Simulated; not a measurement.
Write the native input for the program that does the following.

| Property | Result |
| --- | --- |
| Task | relaxation of cell and atoms |
| Functional | r2SCAN |
| Potentials or basis | built-in PAW |
| Cutoff | 500 eV (not typed: the program's choice for these potentials) |
| k mesh | 8 × 8 × 7 |
| Occupations | fermi-dirac, width 0.05 eV |
| Spin | no spin polarisation |

Crystal: TePd.

```
Pd Te
1.0
     4.03477    0.00000    0.00000
    -2.01739    3.49422    0.00000
     0.00000    0.00000    3.93774
Pd Te
1 1
Direct
  0.00000 0.00000 0.00000
  0.66667 0.33333 0.50000
```

Measurements of this composition are mostly on another form, of space group No. 194.

The input as run:

input.yaml

```yaml
crystal:
  lattice:
    - [4.03477234, 0.0, 0.0]
    - [-2.01738617, 3.49421534, 0.0]
    - [0.0, 0.0, 3.9377379]
  atoms:
    - { symbol: Pd, position: [0.0, 0.0, 0.0] }
    - { symbol: Te, position: [0.6666666667, 0.3333333333, 0.5] }
hamiltonian:
  xc: r2scan
  pseudopotentials: { kind: paw }
kpoints:
  mp_grid: { grid: [8, 8, 7] }
scf:
  occupations: { method: fermi_dirac, width: 0.05 }
output:
  forces: true
  stress: true
  eigenvalues: true
relax:
  f_tol: 0.01
  max_steps: 40
  cell: { stress_tol: 0.05 }
```

Potentials or basis: built-in PAW.

Run with:

```bash
$ dft run input.yaml --threads 2 --pin off --max-ram 5632MiB --backend cpu --events-out ev --progress --plain --runs-dir out
```

It gave:

```
Relaxed volume                         : 22.62 Å³/atom
Relaxed cell                           : a = 4.076 Å, b = 4.076 Å, c = 3.144 Å, α = 90.00°, β = 90.00°, γ = 120.00°
Space group after relaxing (to 0.05 Å) : P-6m2 (No. 187)
Energy gained by relaxing              : 323.6 meV/atom
Ionic steps                            : 10
Pressure after relaxing                : 0.0 GPa
Band gap on the k mesh                 : none (metal or under the smearing width)
```

Caveat: the volume moved by over 15 %; the plane-wave basis is chosen anew once the cell has moved, so the energies of steps on either side of that aren't comparable; the PAW data sets come from PBE, with cores solved anew for the run's functional, which leaves a small shift of forces and pressure.

Wall time 77 s on 2 threads of Arm Neoverse V1 (shared host), peak memory 0.46 GiB.
